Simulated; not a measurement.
CuO under changes of volume

One of the cells (9.643 Å³/atom); the others are scaled copies at fixed shape and fractional positions:

```
CELL_PARAMETERS angstrom
2.83633 0.00000 0.00000
-1.41816 2.45633 0.00000
0.00000 0.00000 2.76811
ATOMIC_POSITIONS crystal
Cu 0.00000 0.00000 0.00000
O 0.66667 0.33333 0.50000
```

Measurements of this composition are mostly on another form, of space group No. 15.

* Program: an electronic-structure code
* Functional: PBE
* Potentials or basis: SPMS NC
* Cutoff: 1034 eV (not typed: the program's choice for these potentials)
* k mesh: 11 × 11 × 10
* Occupations: fermi-dirac, width 0.05 eV
* Spin: no spin polarisation

```csv
volume (Å³/atom),energy over the lowest point (meV/atom),pressure (GPa)
9.064,18.60,11.6
9.257,7.45,7.1
9.450,1.44,3.1
9.643,0.00,-0.5
9.836,2.65,-3.7
10.028,?,?
10.221,18.43,-9.1
```

What does the run at 10.028 Å³/atom give?

Energy over the lowest point 8.93 meV/atom; pressure -6.5 GPa.

Worked out: A Birch-Murnaghan fit of order 3 (a polynomial in V^(-2/3)) to the other rows has its minimum at 9.61 Å³/atom with B0 = V·E''(V) = 172 GPa and B' = 4.7 at fixed shape and positions, which overstates the stiffness. It gives 8.90 meV/atom at 10.028 Å³/atom, against the run's 8.93, and -dE/dV = -6.6 GPa, against -6.5.

Energies are extrapolated to zero smearing.

Caveats: an odd number of electrons without spin polarisation forces a metal; a magnetic or distorted state may lie lower; the run has no spin polarisation.

Timing: 7 timed runs behind this (PBE single point; inputs of 2 atoms) took 4.9 to 8.9 s of wall time each (median 6 s), on 2 threads of Arm Neoverse V1. Launch command: `dft run input.yaml --threads 2 --pin off --max-ram 5632MiB --backend cpu --events-out ev --progress --plain --runs-dir out`. The hosts were shared, so the times are rough. The program was a development build.
